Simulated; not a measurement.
Molecular dynamics of AuCu3-type ThIn3

Level of theory: DFT, PBE, scalar-relativistic, no spin polarisation; plane waves to 420 eV with PAW datasets, 2×3×3 k-mesh, Gaussian smearing of 0.05 eV. The datasets are the program's generated set soft_2.

The start was a prototype's sites filled with these elements; the Crystallography Open Database holds the compound in this structure.

A 2×1×1 supercell of the crystal, at a volume where it isn’t at zero pressure (8 atoms) starts from its ideal positions with Maxwell–Boltzmann velocities for 300 K; NVT with a Nosé–Hoover thermostat, time step 1.5 fs.

```xyz
8
Lattice="9.735 0.000 0.000 0.000 4.868 0.000 0.000 0.000 4.868" Properties=species:S:1:pos:R:3 pbc="T T T"
Th    0.000    0.000    0.000
In    0.000    2.434    2.434
In    2.434    2.434    0.000
In    2.434    0.000    2.434
Th    4.868    0.000    0.000
In    4.868    2.434    2.434
In    7.301    2.434    0.000
In    7.301    0.000    2.434
```

**Question.** How do temperature, potential energy and pressure develop over the first steps?

**Answer.** Kinetic energy flows into the lattice: the temperature goes from 300 K to 205 K after 45 fs and is still falling, with the potential energy 11 meV/atom over the start. Starting from the bottom of their wells, the modes swing together and trade kinetic for potential energy, and the thermostat adds or takes energy besides: kinetic plus potential energy has changed by 0 meV/atom at the last step. The run is far too short for thermal averages. The temperature counts 3N − 3 degrees of freedom, and the pressure holds the kinetic part.

```csv
t (fs),T (K),E_pot − E_pot(0) (meV/atom),P (GPa),rms shift (Å),drift of the conserved energy (meV/atom)
0.0,300,0.0,-3.90,0.000,0.00
4.5,299,0.1,-3.90,0.010,0.00
9.0,295,0.5,-3.89,0.020,0.00
13.5,290,1.1,-3.88,0.030,0.00
18.0,282,2.0,-3.86,0.040,0.00
22.5,273,3.1,-3.84,0.049,0.00
27.0,261,4.4,-3.82,0.059,0.00
31.5,249,5.9,-3.79,0.068,0.00
36.0,235,7.5,-3.76,0.077,0.00
40.5,220,9.3,-3.72,0.085,0.00
45.0,205,11.1,-3.69,0.094,0.00
```

**Question.** At t = 30.0 fs the atoms stand as follows. Give the forces (eV/Å).
```xyz
8
Lattice="9.735 0.000 0.000 0.000 4.868 0.000 0.000 0.000 4.868" Properties=species:S:1:pos:R:3 pbc="T T T"
Th   -0.040    0.014   -0.002
In    0.058    2.387    2.460
In    2.413    2.417    0.080
In    2.446    0.037    2.385
Th    4.915    0.011   -0.029
In    4.803    2.445    2.424
In    7.306    2.377    0.048
In    7.295    0.020    2.401
```

**Answer.** 
```tsv
atom	Fx	Fy	Fz
Th1	-0.02	-0.32	-0.04
In2	-0.14	0.24	-0.03
In3	0.07	0.10	-0.15
In4	-0.02	-0.09	0.16
Th5	-0.06	-0.13	0.01
In6	0.14	0.03	0.02
In7	-0.01	0.26	-0.08
In8	0.03	-0.09	0.11
```

It ran for 59 s on 8 threads of Arm Neoverse V1, on a shared host, peak memory 0.98 GiB.

Spin–orbit coupling, which matters for such heavy elements, is left out. The k-mesh is coarse, so small energy differences aren't converged.
